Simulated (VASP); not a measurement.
AlInSb2: relaxation of cell and atoms with LDA

The system is AlInSb2.

```
In Al Sb
1.0
     3.20457    6.40913    3.20457
    -3.20457   -3.20457    6.40913
     6.40913   -6.40913    0.00000
In Al Sb
4 4 8
Cartesian
  3.2046 -3.2046 0.0000
  6.4091 -3.2046 3.2046
  0.0000 0.0000 0.0000
  3.2046 0.0000 3.2046
  3.2046 -6.4091 3.2046
  0.0000 -3.2046 3.2046
  3.2046 -3.2046 6.4091
  0.0000 0.0000 6.4091
  4.8068 -1.6023 1.6023
  4.8068 -4.8068 4.8068
  8.0114 -1.6023 4.8068
  1.6023 1.6023 1.6023
  1.6023 -1.6023 4.8068
  4.8068 1.6023 4.8068
  4.8068 -1.6023 8.0114
  1.6023 1.6023 8.0114
```

The cell comes from a database or a generator and needn't be the stable form of this composition.

- Program: VASP 6.6.1
- Task: relaxation of cell and atoms
- Functional: LDA
- Potentials or basis: VASP PAW LDA potentials, release 64 (In_d, Al, Sb)
- Cutoff: 300 eV
- k mesh: 3 × 3 × 2
- Occupations: gaussian, width 0.02 eV
- Spin: no spin polarisation
- Further INCAR settings: ALGO = Normal; EDIFF = 1e-06; IBRION = 2; EDIFFG = -0.01; NSW = 60; ISIF = 3

```
Relaxed volume                         : 30.89 Å³/atom
Relaxed cell                           : a = 7.683 Å, b = 7.647 Å, c = 8.937 Å, α = 89.99°, β = 106.92°, γ = 99.90°
Space group after relaxing (to 0.05 Å) : Cm (No. 8)
Energy gained by relaxing              : 42.3 meV/atom
Ionic steps                            : 17
Pressure after relaxing                : 0.0 GPa
Largest force after relaxing           : 0.006 eV/Å
Band gap on the k mesh                 : 0.61 eV
```

Forces on the atoms (eV/Å):
```
In   0.000  0.000  0.001
In   0.000  0.000  0.001
In   0.000  0.000  0.001
In   0.000  0.000  0.001
Al   0.000  0.000 -0.001
Al   0.000  0.000 -0.001
Al  -0.001 -0.001  0.005
Al  -0.001 -0.001  0.005
Sb  -0.001 -0.001  0.004
Sb  -0.001 -0.001 -0.002
Sb   0.003  0.002 -0.004
Sb  -0.001 -0.001  0.004
Sb  -0.001 -0.001 -0.002
Sb   0.003  0.002 -0.004
Sb   0.000  0.000 -0.003
Sb   0.000  0.000 -0.003
```

Step by step:
```tsv
step	energy change (eV)	largest force (eV/Å)	pressure (GPa)	volume (Å³)
1	0.0000	0.8509	-2.52	526.54
2	-0.4431	0.7072	0.92	488.10
3	-0.4433	0.7095	0.85	488.64
4	-0.6059	0.3160	0.46	490.72
5	-0.6501	0.3012	0.19	492.54
6	-0.6666	0.1266	-0.16	495.68
7	-0.6674	0.1092	-0.25	496.51
8	-0.6733	0.0542	0.04	493.61
9	-0.6733	0.0525	0.03	493.81
10	-0.6742	0.0355	0.01	493.93
11	-0.6749	0.0458	-0.02	494.14
12	-0.6756	0.0274	0.01	493.79
13	-0.6757	0.0311	0.03	493.62
14	-0.6762	0.0236	0.02	493.79
15	-0.6763	0.0220	0.01	493.93
16	-0.6765	0.0106	-0.01	494.06
17	-0.6765	0.0058	-0.02	494.18
```

Final structure:
```cif
data_structure
_symmetry_space_group_name_H-M 'P 1'
_symmetry_Int_Tables_number 1
_cell_length_a 7.6830
_cell_length_b 7.6469
_cell_length_c 8.9374
_cell_angle_alpha 89.989
_cell_angle_beta 106.921
_cell_angle_gamma 99.897
_cell_volume 494.18
loop_
_atom_site_label
_atom_site_type_symbol
_atom_site_fract_x
_atom_site_fract_y
_atom_site_fract_z
_atom_site_occupancy
In1 In 0.99662 0.99585 0.49904 1
In2 In 0.50351 0.25468 0.87582 1
In3 In 0.99662 0.99585 0.99904 1
In4 In 0.50351 0.25468 0.37582 1
Al1 Al 0.00288 0.50314 0.75078 1
Al2 Al 0.00288 0.50314 0.25078 1
Al3 Al 0.49614 0.74489 0.62405 1
Al4 Al 0.49614 0.74489 0.12405 1
Sb1 Sb 0.38105 0.05231 0.59525 1
Sb2 Sb 0.36932 0.57405 0.84241 1
Sb3 Sb 0.88896 0.32713 0.97235 1
Sb4 Sb 0.38105 0.05231 0.09525 1
Sb5 Sb 0.36932 0.57405 0.34241 1
Sb6 Sb 0.88896 0.32713 0.47235 1
Sb7 Sb 0.86153 0.79796 0.71531 1
Sb8 Sb 0.86153 0.79796 0.21531 1
```

Levels at points of the mesh, in eV from the valence-band top:
```csv
k point,band 50,band 51,band 52,band 53,band 54,band 55
"(0.00, 0.00, 0.00)",-0.03,-0.01,0.00,0.61,0.80,1.66
"(0.00, 0.00, 0.50)",-1.08,-0.47,-0.47,1.97,1.97,2.27
```

Run time: 4.6 min on 8 MPI ranks on Intel(R) Xeon(R) Platinum 8488C (Sapphire Rapids), on a shared host, peak memory 0.29 GiB a rank.

Caveat: spin-orbit coupling is left out, which moves the levels of the heavy elements; an odd mesh through Γ misses points on the zone boundary, where band edges often lie.
